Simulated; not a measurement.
# InS: the cost of one run

Method: DFT PBE, scalar-relativistic, plane waves, PAW.

### Step 1. The structure to begin with

It takes space group Pnnm (No. 58, orthorhombic). Conventional cell: a = 4.443 Å, b = 10.642 Å, c = 3.940 Å, α = 90.00°, β = 90.00°, γ = 90.00°. Around In (site symmetry m) lie 3 S at 2.56 to 2.58 Å and 1 In at 2.80 Å. S (site symmetry m) has 3 In at 2.56 to 2.58 Å as nearest neighbours.

Structure file:

```
In S
1.0
     4.44300    0.00000    0.00000
     0.00000   10.64200    0.00000
     0.00000    0.00000    3.94000
In S
4 4
Cartesian
  0.5554 1.2877 0.0000
  3.8876 9.3543 0.0000
  2.7769 4.0333 1.9700
  1.6661 6.6087 1.9700
  4.4208 3.7779 0.0000
  0.0222 6.8641 0.0000
  2.1993 1.5431 1.9700
  2.2437 9.0989 1.9700
```

The structure comes from the Crystallography Open Database.

(A quick probe on a coarse mesh, which set the mesh and smearing, is not shown.)

### Step 3. Full relaxation

File input.yaml:

```yaml
crystal:
  lattice:
    - [4.443, 0.0, 0.0]
    - [0.0, 10.642, 0.0]
    - [0.0, 0.0, 3.94]
  atoms:
    - { symbol: In, position: [0.125, 0.121, 0.0] }
    - { symbol: In, position: [0.875, 0.879, 0.0] }
    - { symbol: In, position: [0.625, 0.379, 0.5] }
    - { symbol: In, position: [0.375, 0.621, 0.5] }
    - { symbol: S, position: [0.995, 0.355, 0.0] }
    - { symbol: S, position: [0.005, 0.645, 0.0] }
    - { symbol: S, position: [0.495, 0.145, 0.5] }
    - { symbol: S, position: [0.505, 0.855, 0.5] }
basis:
  ecutwfc: 420
kpoints:
  mp_grid: { grid: [6, 4, 8] }
hamiltonian:
  xc: pbe
scf:
  occupations: { method: gaussian, width: 0.02 }
output:
  forces: true
  stress: true
  eigenvalues: true
relax:
  adjacent_minimum: "off"
  f_tol: 0.005
  max_steps: 80
  cell: { stress_tol: 0.05 }
```

Run with:

```bash
$ dft run input.yaml --threads 2 --pin off --max-ram 5120MiB --backend cpu --events-out ev --progress --plain --runs-dir out
```

**Question.** How long does this run take on 2 threads of Arm Neoverse V1, shared host, and how much memory does it need?

About 2.7 min, with a peak of 0.74 GiB.
